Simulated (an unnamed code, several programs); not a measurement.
Al4SbP3 as one 8-atom ordering (P-4m2) on the zincblende lattice, relaxed with PBE in the unnamed code (plane waves, PAW): it is tetragonal, P-4m2 (No. 115); conventional cell a = 4.020 Å, c = 11.347 Å, 22.92 Å³ an atom. P has 4 Al at 2.41 Å; Al has 4 P at 2.41 Å; Al has 2 P at 2.41 Å and 2 Sb at 2.61 Å; Sb has 4 Al at 2.61 Å. The cell was then scaled with its shape and fractional coordinates held, which makes it stiffer than a relaxed compression. Simulation only: spin-unpolarised, and no claim that this is the phase found in nature.

| V (Å³/atom) | E (meV/atom) |
| --- | --- |
| 21.549 | 20.81 |
| 22.236 | 4.93 |
| 22.924 | 0.00 |
| 24.299 | 16.80 |

Task: Pass a cubic E = c₀ + c₁u + c₂u² + c₃u³, with u = V − 22.752 Å³, through these points.

Result: c₀ = 0.29, c₁ = -3.436, c₂ = 10.360, c₃ = -0.8013 (meV and Å³).

Task: Where is the minimum, and what bulk modulus follows?

Result: dE/du = 0 at u = +0.169, so V₀ = 22.92 Å³. B = V₀ d²E/dV² = 22.92 × (2c₂ + 6c₃u) = 22.92 × 19.907 = 456 meV/Å³, and 1 meV/Å³ is 0.16022 GPa: 73 GPa. A third-order Birch-Murnaghan fit to all five points gives 22.93 Å³ and 72 GPa.

Task: Predict the energy and the pressure at the withheld volume, 23.612 Å³.

Result: With u = +0.860: E ≈ 4.49 meV and P = −dE/dV ≈ -2.02 GPa. The run gives 4.41 meV and, from its stress, -2.01 GPa.

Time and hardware: 5 of the runs behind this (PBE single point; inputs of 8 atoms) needed 4.6 to 5.2 s of wall time each (median 4.9 s), on 2 threads of Arm Neoverse V2. Launch command: `dft run input.yaml --threads 2 --pin off --max-ram 3686MiB --backend cpu --events-out ev --progress --plain --runs-dir out`. The hosts were shared with other jobs. The unnamed code was a development build.
